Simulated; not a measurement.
An input:

```yaml
crystal:
  lattice:
    - [2.8055079162, 0.0, 0.0]
    - [-1.4027539581, 2.4296411259, 0.0]
    - [0.0, 0.0, 9.279468203]
  atoms:
    - { symbol: Pd, position: [0.0, 0.0, 1.0], spin: 0.5 }
    - { symbol: Pd, position: [0.0, 0.0, 0.5], spin: 0.5 }
    - { symbol: Pd, position: [0.3333333333, 0.6666666667, 0.25], spin: 0.5 }
    - { symbol: Pd, position: [0.6666666667, 0.3333333333, 0.75], spin: 0.5 }
hamiltonian:
  xc: rpbe
  pseudopotentials:
    kind: paw
    paw:
      Pd: "pseudopotentials/Pd.paw"
basis:
  ecutwfc: 420
  fft_grid_basis: typed
kpoints:
  mp_grid: { grid: [17, 17, 5], shift: [0, 0, 0] }
magnetization:
  spin_polarized: true
scf:
  occupations: { method: fermi_dirac, width: 0.05 }
```

Output

```
Engine: dft, x86_64-unknown-linux-gnu
Pseudopotentials: kind: paw
Pseudopotential: Pd, paw, valence charge 18, recommended cutoff 420 eV (normal) 
Functional definition: RPBE
  parameter kappa = 0.804
  parameter beta = 0.06672455060314922
  exchange = rpbe_x(kappa = kappa, mu = beta*pi^2/3)
  correlation = pbe_c(beta = beta)
Crystal: 4 atoms, lattice volume = 63.252 Å³
Basis set: ecut = 420 eV, 1267 PW (Γ)
Bands: 45, of which v1, the nominal top of the filled ones, is band 36 counted from 1 (35 counted from 0)
Symmetry: 24 space group operations
Space group: P63/mmc (ITA 194), of the structure as read, at distance tolerance 4.0e-5 Å
Magnetic group: BNS 194.263 (UNI 1493), of the structure as read, at distance tolerance 4.0e-5 Å
k-points: 99 of 1445
Non-local potential: Pd, projectors of the file, l = 0: 2, l = 1: 2, l = 2: 2, l = 3: 1
PAW form: soft (Blöchl's): semilocal exchange-correlation on the pseudo side does not see the compensation charge
PAW frozen core: Pd, regenerated for the run's functional, and the local potential with it (the file was generated under x = pbe(κ = 0.804, μ = 0.2195149727645171), c = pbe(β = 0.06672455060314922))
PAW one-centre angular grid: Pd, 590 points (default); XC on 64 Gauss nodes
Initial density: superposition of atomic densities (chi_scale 0.1, normalization cell)
Starting moments: Σ|m| = 2 μB on 4 of 4 sites
Initial wavefunctions: pseudopotential atomic-orbital guess
Functional: x = rpbe, c = pbe(β = 0.06672455060314922)
SCF iter   1: F=—  HF=-27925.484365 eV  |F-HF|=—  |Δ(HF+E_count)|=         —  Δρ=7.65e-2 (↑7.65e-2 ↓6.63e-2)  dr2=1.33e1  dr2_m=4.72e-2  M=1.549 μB ∫|m|=1.578 μB  β_m=0.30  ethr=3.10e-3  ⟨swp⟩=6.1  Hψ=33469  notcnv=0  defer=82
spin=Collinear: Kerker preconditioning applied to the charge; magnetization (m = ρ↑ − ρ↓) channel mixes plain (no charge-response kernel on spin).
SCF iter   2: F=—  HF=-27923.277813 eV  |F-HF|=—  |Δ(HF+E_count)|=    2.21e0  Δρ=4.39e-2 (↑4.39e-2 ↓3.92e-2)  dr2=4.48e0  dr2_m=2.24e-2  M=1.537 μB ∫|m|=1.589 μB  β_m=0.30  ethr=3.10e-3  ⟨swp⟩=2.0  Hψ=15172  notcnv=0  defer=455
spin-set hold released at iteration 2 (site moments show no strong build): the magnetisation degrees of freedom join the quasi-Newton model from the next iteration; the mixer history was kept
SCF iter   3: F=—  HF=-27922.245599 eV  |F-HF|=—  |Δ(HF+E_count)|=    1.03e0  Δρ=1.68e-2 (↑1.23e-2 ↓1.68e-2)  dr2=2.10e-1  dr2_m=1.06e-2  M=1.530 μB ∫|m|=1.596 μB  β_m=0.30  ethr=3.10e-3  ⟨swp⟩=2.3  Hψ=14112  notcnv=0  defer=455
SCF iter   4: F=—  HF=-27922.263119 eV  |F-HF|=—  |Δ(HF+E_count)|=   1.75e-2  Δρ=6.78e-3 (↑5.22e-3 ↓6.78e-3)  dr2=2.45e-2  dr2_m=1.37e-2  M=1.547 μB ∫|m|=1.606 μB  β_m=0.40  ethr=2.91e-4  ⟨swp⟩=2.0  Hψ=17129  notcnv=0  defer=540
SCF iter   5: F=—  HF=-27922.274480 eV  |F-HF|=—  |Δ(HF+E_count)|=   1.14e-2  Δρ=4.14e-3 (↑3.38e-3 ↓4.14e-3)  dr2=7.55e-3  dr2_m=6.03e-3  M=1.530 μB ∫|m|=1.604 μB  β_m=0.63  ethr=3.40e-5  ⟨swp⟩=1.5  Hψ=9738  notcnv=0  defer=540
SCF iter   6: F=—  HF=-27922.281751 eV  |F-HF|=—  |Δ(HF+E_count)|=   7.27e-3  Δρ=2.89e-3 (↑1.63e-3 ↓2.89e-3)  dr2=1.55e-2  dr2_m=8.25e-4  M=1.513 μB ∫|m|=1.608 μB  β_m=0.59  ethr=1.05e-5  ⟨swp⟩=2.1  Hψ=12479  notcnv=0  defer=540
SCF iter   7: F=—  HF=-27922.281792 eV  |F-HF|=—  |Δ(HF+E_count)|=   4.04e-5  Δρ=3.42e-4 (↑2.94e-4 ↓3.42e-4)  dr2=1.61e-4  dr2_m=8.37e-6  M=1.504 μB ∫|m|=1.610 μB  β_m=0.80  ethr=1.05e-5  ⟨swp⟩=1.6  Hψ=9917  notcnv=0  defer=540
SCF iter   8: F=—  HF=-27922.281901 eV  |F-HF|=—  |Δ(HF+E_count)|=   1.09e-4  Δρ=1.18e-4 (↑1.18e-4 ↓9.25e-5)  dr2=1.23e-5  dr2_m=3.39e-6  M=1.508 μB ∫|m|=1.617 μB  β_m=0.90  ethr=2.24e-7  ⟨swp⟩=2.0  Hψ=10969  notcnv=0  defer=540
SCF iter   9: F=—  HF=-27922.281907 eV  |F-HF|=—  |Δ(HF+E_count)|=   5.96e-6  Δρ=4.02e-5 (↑4.02e-5 ↓3.05e-5)  dr2=5.99e-7  dr2_m=5.50e-7  M=1.511 μB ∫|m|=1.620 μB  β_m=0.95  ethr=1.70e-8  ⟨swp⟩=2.3  Hψ=11196  notcnv=0  defer=540
SCF iter  10: F=—  HF=-27922.281908 eV  |F-HF|=—  |Δ(HF+E_count)|=   4.63e-7  Δρ=1.34e-5 (↑8.87e-6 ↓1.34e-5)  dr2=2.60e-8  dr2_m=6.78e-8  M=1.512 μB ∫|m|=1.622 μB  β_m=0.97  ethr=1.39e-10  ⟨swp⟩=2.8  Hψ=18907  notcnv=0
SCF iter  11: F=—  HF=-27922.281908 eV  |F-HF|=—  |Δ(HF+E_count)|=   7.02e-8  Δρ=4.50e-6 (↑3.61e-6 ↓4.50e-6)  dr2=2.26e-8  dr2_m=5.85e-9  M=1.513 μB ∫|m|=1.623 μB  β_m=0.99  ethr=3.62e-11  ⟨swp⟩=2.7  Hψ=17787  notcnv=0
SCF iter  12: F=-27922.281908 eV  HF=-27922.281908 eV  |F-HF|=1.35e-9  |Δ(HF+E_count)|=   6.05e-9  Δρ=1.45e-6 (↑6.70e-7 ↓1.45e-6)  dr2=2.39e-9  dr2_m=2.01e-10  M=1.513 μB ∫|m|=1.623 μB  ethr=3.14e-11  ⟨swp⟩=2.0  Hψ=16734  notcnv=0
SCF 1 converged in 12 iterations: F = -27922.281908 eV  dr2 = 2.39e-9
SCF converged after 12 iterations
Magnetization: 1.5130 μB (36.7565 up, 35.2435 down)
Absolute magnetization: 1.6229 μB (∫|ρ↑−ρ↓|, with the PAW one-centre terms)
Spin contamination: 0.0054 ħ² per cell (⟨S²⟩ above its minimum at these occupations)
Per-site moments (μB) at R_I (Å): [(0.38660193797769093, 1.157272015421177), (0.3866019379776908, 1.157272015421177), (0.39464112461125156, 1.157272015421177), (0.3946411246112511, 1.157272015421177)]
Free energy (F): -27922.281908 eV
Harris-Foulkes:  -27922.281908 eV  (|F-HF|=1.35e-9)
Internal energy: -27922.219795 eV  (E = F + TS)
E sigma→0 (E₀):  -27922.250851 eV
Entropy (-TS):   -0.062113 eV (-15.528 meV/atom)
Fermi energy:    18.170634 eV
--- Per-component energies (eV) ---
  E_band       = -648.650828
  E_kinetic    = 2051.270792
  E_local      = -7387.252649  (includes V_loc(G=0)·N_el)
  E_nonlocal   = 866.116223
  E_hartree    = 2990.352926
  E_xc         = -673.706065
  E_vxc        = -843.697613  (∫ρ·V_xc dr)
  E_paw        = -15031.713315  (= ΣΔE_a)
  E_vpaw       = -1315.797360  (= ΣTr[D̂ρ^β])
  E_aug_tail   = 0.000820  (compensation charges beyond the density's cutoff)
  E_ewald      = -10736.853161
  E_core_change = -0.435366  (= ΣΔE_core)
  E_smearing   = -0.062113  (= −TS)
  E_closure    = 0.000000  (closes the sum)
  Σ components = -27922.281908   (vs F -27922.281908, Δ=0.00e0)
```

The run behind this (4 atoms in its input) took 20 s (wall time) on 2 threads (processor not recorded). The program was a development build.
